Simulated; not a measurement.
Method: DFT PBE, scalar-relativistic, plane waves, PAW. All cells share a 420 eV cutoff and Γ-centred k meshes spaced at most about 0.3 Å⁻¹ (about 0.25 or finer for metals, 2π included). No spin polarisation.

All energies are static (0 K, no zero-point motion).

Two relaxed structures of Li2Rh3:

A.

```cif
data_structure
_symmetry_space_group_name_H-M 'Cmcm'
_symmetry_Int_Tables_number 63
_cell_length_a 12.7581
_cell_length_b 4.7663
_cell_length_c 4.4601
_cell_angle_alpha 90.000
_cell_angle_beta 90.000
_cell_angle_gamma 90.000
_cell_volume 271.21
loop_
_atom_site_label
_atom_site_type_symbol
_atom_site_symmetry_multiplicity
_atom_site_Wyckoff_symbol
_atom_site_fract_x
_atom_site_fract_y
_atom_site_fract_z
_atom_site_occupancy
Li1 Li 8 g 0.59818 0.64743 0.25000 1
Rh1 Rh 4 c 0.00000 0.62456 0.25000 1
Rh2 Rh 8 g 0.70249 0.15406 0.25000 1
```

B.

```cif
data_structure
_symmetry_space_group_name_H-M 'R-3m:H'
_symmetry_Int_Tables_number 166
_cell_length_a 4.1739
_cell_length_b 4.1739
_cell_length_c 12.7351
_cell_angle_alpha 90.000
_cell_angle_beta 90.000
_cell_angle_gamma 120.000
_cell_volume 192.14
loop_
_atom_site_label
_atom_site_type_symbol
_atom_site_symmetry_multiplicity
_atom_site_Wyckoff_symbol
_atom_site_fract_x
_atom_site_fract_y
_atom_site_fract_z
_atom_site_occupancy
Li1 Li 6 c 0.33333 0.66667 0.76233 1
Rh1 Rh 3 b 0.66667 0.33333 0.83333 1
Rh2 Rh 6 c 0.33333 0.66667 0.96026 1
```

Question: Which is lower in energy, and by how much?

Answer: A is lower, by 9 meV/atom. A has space group Cmcm (No. 63), 13.6 Å³/atom and no gap on its mesh; B has space group R-3m (No. 166), 12.8 Å³/atom and no gap. Counting all near atoms (those within 1.25 times the shortest distance at each site; a plus sign parts nearer from farther groups), A has Li 12, Rh 12 and B has Li 8+6, Rh 8+6. The lower one is the more open, so pressure narrows the difference. In A, around Li lie 3 Li at 2.51–2.64 Å and 9 Rh at 2.54–2.79 Å; Rh on a site of symmetry m2m is surrounded by 4 Rh at 2.53–2.59 Å, 2 Li at 2.60 Å and 6 Li at 2.78–2.79 Å; around Rh on a site of symmetry m lie 1 Li at 2.54 Å, 7 Rh at 2.59–2.70 Å and 4 Li at 2.70–2.76 Å. In B, around Li lie 1 Li at 2.44 Å, 7 Rh at 2.51–2.57 Å, 3 Rh at 2.96 Å and 3 Li at 3.01 Å; Rh on a site of symmetry -3m has 6 Li at 2.57 Å, 2 Rh at 2.63 Å and 6 Rh at 2.90 Å; Rh on a site of symmetry 3m is surrounded by 4 Li at 2.51–2.52 Å, 4 Rh at 2.61–2.63 Å, 3 Rh at 2.90 Å and 3 Li at 2.96 Å. Both come from invented guesses. The lowest form computed isn't among them: it has space group I4/mmm (No. 139), 14.3 Å³/atom and lies 12 meV/atom below the best shown.

For metals, differences of a few meV/atom aren't resolved. Cells relaxed within their symmetry can be saddle points. Some candidate types were left out of the draw beforehand, so a known form may be missing.
